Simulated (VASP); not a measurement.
# Si3Ge5 (Cmm2) in VASP: a series of runs, part 2 of 2

VASP 6.6.1. The steps go on from the part before.

### 3 Dielectric tensor, PBEsol

INCAR

```
SYSTEM = Si3Ge5
PREC = Accurate ; ENCUT = 600
EDIFF = 1E-8 ; ISMEAR = 0
SIGMA = 0.03 ; LREAL = .FALSE.
LASPH = .TRUE. ; NELM = 80
ALGO = Normal ; ISIF = 2
LWAVE = .FALSE. ; LCHARG = .FALSE.
GGA = PS ; LEPSILON = .TRUE.
KPAR = 4
```

KPOINTS

```
Automatic mesh
0
Monkhorst
  6 6 6
  0 0 0
```

POSCAR

```
Si3Ge5                                  
1.0
    5.5725555361     -0.0013757076      0.0000000000
    0.0013757076     -5.5725555361      0.0000000000
    0.0000000000      0.0000000000     -5.5715353132
  Ge              Si            
     5     3
Direct
     0.7500000000000000    0.7500000000000000    0.7441767714655357
     0.2500000000000000    0.2500000000000000    0.7441767714655357
     0.2500000000000000    0.7500000000000000    0.2557768885344327
     0.5028503157548669    0.0028503157548670    0.0028456888131231
     0.9971496842451331    0.4971496842451330    0.0028456888131231
     0.7500000000000000    0.2500000000000000    0.2553377677924759
     0.9973596077915364    0.0026403922084636    0.4974202115578869
     0.5026403922084636    0.4973596077915364    0.4974202115578869
```

Potentials or basis: VASP PAW PBE potentials, release 64 (Ge_d, Si).

Run with:

```sh
$ cat potpaw_PBE.64/Ge_d/POTCAR potpaw_PBE.64/Si/POTCAR > POTCAR
$ mpirun -np 4 vasp_std > vasp.out
```

OUTCAR:

```text
SYSTEM = Si3Ge5
   PREC = Accurate
   ENCUT = 600
   EDIFF = 1E-8
   ISMEAR = 0
   LREAL = .FALSE.
   LASPH = .TRUE.
   NELM = 80
   ISIF = 2
   GGA = PS
   LEPSILON = .TRUE.

 ion  position               nearest neighbor table
   1  0.750  0.750  0.744-   7 2.40   8 2.40   4 2.44   5 2.44
   2  0.250  0.250  0.744-   7 2.40   8 2.40   4 2.44   5 2.44
   3  0.250  0.750  0.256-   7 2.40   8 2.40   4 2.44   5 2.44
   4  0.503  0.003  0.003-   6 2.40   2 2.44   1 2.44   3 2.44
   5  0.997  0.497  0.003-   6 2.40   2 2.44   1 2.44   3 2.44
   6  0.750  0.250  0.255-   7 2.37   8 2.37   4 2.40   5 2.40
   7  0.997  0.003  0.497-   6 2.37   2 2.40   1 2.40   3 2.40
   8  0.503  0.497  0.497-   6 2.37   2 2.40   1 2.40   3 2.40

  LATTYP: Found a base centered orthorhombic cell.
 ALAT       =     7.8788380719
 B/A-ratio  =     1.0004938658
 C/A-ratio  =     0.7071519001

  Lattice vectors:

 A1 = (  -0.0013757076,   5.5725555361,   0.0000000000)
 A2 = (   5.5725555361,  -0.0013757076,   0.0000000000)
 A3 = (   0.0000000000,   0.0000000000,  -5.5715353132)

Analysis of symmetry for initial positions (statically):
=====================================================================
 Subroutine PRICEL returns:
 Original cell was already a primitive cell.

 Routine SETGRP: Setting up the symmetry group for a
[... 1511 lines left out ...]
    -0.00019 -0.02957  0.00000
    -0.02957 -0.00019 -0.00000
     0.00000  0.00000  0.00316

 MACROSCOPIC STATIC DIELECTRIC TENSOR (including local field effects in DFT)
 ------------------------------------------------------
          17.224374    -0.005698     0.000000
          -0.005698    17.224374     0.000000
           0.000000     0.000000    17.014390
 ------------------------------------------------------

 PIEZOELECTRIC TENSOR (including local field effects)  for field in x, y, z        (e  Angst)
          XX          YY          ZZ          XY          YZ          ZX
  --------------------------------------------------------------------------------
  x     0.00000    -0.00000    -0.00000     0.00000    -0.29487    -0.01475
  y    -0.00000     0.00000    -0.00000     0.00000    -0.01475    -0.29488
  z    -0.00207    -0.00207     0.03412    -0.31929     0.00000     0.00000

 PIEZOELECTRIC TENSOR (including local field effects)  for field in x, y, z        (C/m^2)
          XX          YY          ZZ          XY          YZ          ZX
  --------------------------------------------------------------------------------
  x     0.00000    -0.00000    -0.00000     0.00000    -0.02731    -0.00137
  y    -0.00000     0.00000    -0.00000     0.00000    -0.00137    -0.02731
  z    -0.00019    -0.00019     0.00316    -0.02957     0.00000     0.00000

 BORN EFFECTIVE CHARGES (including local field effects) (in |e|, cummulative output)
 ---------------------------------------------------------------------------------
 ion    1
    1    -0.08708     0.08252     0.00000
    2     0.09177     0.04750     0.00000
    3    -0.00000    -0.00000     0.04962
 ion    2
    1     0.04750     0.09177     0.00000
    2     0.08252    -0.08708     0.00000
    3    -0.00000    -0.00000     0.04962
 ion    3
    1     0.04495    -0.09033     0.00000
    2    -0.09033     0.04495     0.00000
    3     0.00000     0.00000    -0.09797
 ion    4
    1     0.05874     0.03984     0.03926
    2     0.03984     0.05874    -0.03926
    3     0.04702    -0.04702     0.20956
 ion    5
    1     0.05874     0.03984    -0.03926
    2     0.03984     0.05874     0.03926
    3    -0.04702     0.04702     0.20956
 ion    6
    1    -0.15377    -0.10285     0.00000
    2    -0.10285    -0.15377     0.00000
    3     0.00000     0.00000    -0.14285
 ion    7
    1     0.01546    -0.03040     0.04643
    2    -0.03040     0.01546     0.04643
    3     0.04263     0.04263    -0.13878
 ion    8
    1     0.01546    -0.03040    -0.04643
    2    -0.03040     0.01546    -0.04643
    3    -0.04263    -0.04263    -0.13878
```

stdout:

```text
POSCAR found type information on POSCAR GeSi
 POSCAR found :  2 types and       8 ions
 scaLAPACK will be used
 -----------------------------------------------------------------------------
|                                                                             |
[... 28 lines left out ...]
 dielectric tensor                  component  3 :     0.022    -4.986    17.756
 Linear response to external field, progress :
  Direction:   1
 dielectric tensor                  component  1 :    17.225    -0.006    -0.000
 Linear response to external field, progress :
  Direction:   2
 dielectric tensor                  component  2 :    -0.006    17.224    -0.000
 Linear response to external field, progress :
  Direction:   3
 dielectric tensor                  component  3 :     0.025    -4.886    17.014
 Born effective charges drift removed
```

Wall time 16 min (4 MPI ranks of Intel Xeon 6975P-C (Granite Rapids), shared host); peak memory 2.1 GiB.

What came out:

```
Electronic dielectric tensor (diagonal) : 17.22, 17.22, 17.01
Born charges (mean of the diagonal)     : Ge +0.00, -0.00, +0.11; Si -0.15, -0.04 e
```

Levels at points of the mesh, in eV from the valence-band top:
```tsv
k point	band 38	band 39	band 40	band 41	band 42	band 43	band 44	band 45
(0.08, 0.08, 0.08)	-2.77	-1.04	-0.04	0.00	0.65	0.81	0.83	1.30
```

Electronic dielectric tensor:
```
17.22 -0.01  0.00
-0.01 17.22  0.00
 0.00  0.00 17.01
```

Born effective charge tensors (e):
atom 1, Ge
```
-0.09  0.08  0.00
 0.09  0.05  0.00
 0.00  0.00  0.05
```
atom 2, Ge
```
 0.05  0.09  0.00
 0.08 -0.09  0.00
 0.00  0.00  0.05
```
atom 3, Ge
```
 0.04 -0.09  0.00
-0.09  0.04  0.00
 0.00  0.00 -0.10
```
atom 4, Ge
```
 0.06  0.04  0.04
 0.04  0.06 -0.04
 0.05 -0.05  0.21
```
atom 5, Ge
```
 0.06  0.04 -0.04
 0.04  0.06  0.04
-0.05  0.05  0.21
```
atom 6, Si
```
-0.15 -0.10  0.00
-0.10 -0.15  0.00
 0.00  0.00 -0.14
```
atom 7, Si
```
 0.02 -0.03  0.05
-0.03  0.02  0.05
 0.04  0.04 -0.14
```
atom 8, Si
```
 0.02 -0.03 -0.05
-0.03  0.02 -0.05
-0.04 -0.04 -0.14
```
